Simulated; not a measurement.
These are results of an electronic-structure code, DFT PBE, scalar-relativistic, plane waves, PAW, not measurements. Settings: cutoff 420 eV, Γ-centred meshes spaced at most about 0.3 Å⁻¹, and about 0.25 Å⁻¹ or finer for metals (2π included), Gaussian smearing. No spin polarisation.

Temperature and zero-point effects are left out.

Compare these two cells of ScTi₂O₂, each relaxed at this level.

A.

```xyz
5
Lattice="-1.5597 2.0453 4.8095 1.5597 -2.0453 4.8095 1.5597 2.0453 -4.8095" Properties=species:S:1:pos:R:3 pbc="T T T"
Sc    0.0000    0.0000    0.0000
Ti    0.0000    0.0000    3.0393
Ti    0.0000    0.0000    6.5798
O     1.5597    0.0000    1.5401
O     0.0000    2.0453    3.2695
```

B.

```xyz
5
Lattice="3.0245 0.0000 0.0000 -1.5122 2.6193 0.0000 0.0000 0.0000 7.5492" Properties=species:S:1:pos:R:3 pbc="T T T"
Sc    0.0000    0.0000    0.0000
Ti    0.0000    1.7462    2.6134
Ti    1.5122    0.8731    4.9358
O     0.0000    1.7462    6.2744
O     1.5122    0.8731    1.2748
```

**Question.** Which would you expect to be lower, and how large is the difference?

**Answer.** B is lower, by 24 meV/atom. A has space group Immm (No. 71), 12.3 Å³/atom and no gap on its mesh; B has space group P-3m1 (No. 164), 12.0 Å³/atom and no gap. Counting O atoms around Sc and Ti (those within 1.25 times the shortest such distance or 1.15 times the sum of covalent radii, 1.27 where that leaves under three), A has Sc 4, Ti 4 and B has Sc 6, Ti 3. In A, around Sc lie 4 O at 2.19 Å, 10 Ti at 3.04–3.12 Å and 2 Sc at 3.12 Å; Ti is surrounded by 4 O at 2.06–2.16 Å, 4 Ti at 2.87 Å, 5 Sc at 3.04–3.12 Å and 2 Ti at 3.12 Å; O is surrounded by 4 Ti at 2.06–2.16 Å and 2 Sc at 2.19 Å. In B, around Sc lie 6 O at 2.16 Å, 6 Sc at 3.02 Å and 6 Ti at 3.14 Å; around Ti lie 3 O at 2.20 Å, 9 Ti at 2.91–3.02 Å and 3 Sc at 3.14 Å; around O lie 3 Sc at 2.16 Å and 3 Ti at 2.20 Å. Both come from invented guesses. The lowest form computed isn't among them: it has space group R-3m (No. 166), 11.9 Å³/atom and lies 54 meV/atom below the best shown.

The k mesh leaves some 4 meV/atom of noise in the energy of each metallic cell. In Immm, P-3m1 an odd number of electrons in the primitive cell allows no gap without spin; a larger cell or a magnetic state could open one. A magnetic state wasn't ruled out in cells without spin, among them Immm, P-3m1. Cells relaxed within their symmetry can be saddle points. Some candidate types were left out of the draw beforehand, so a known form may be missing.
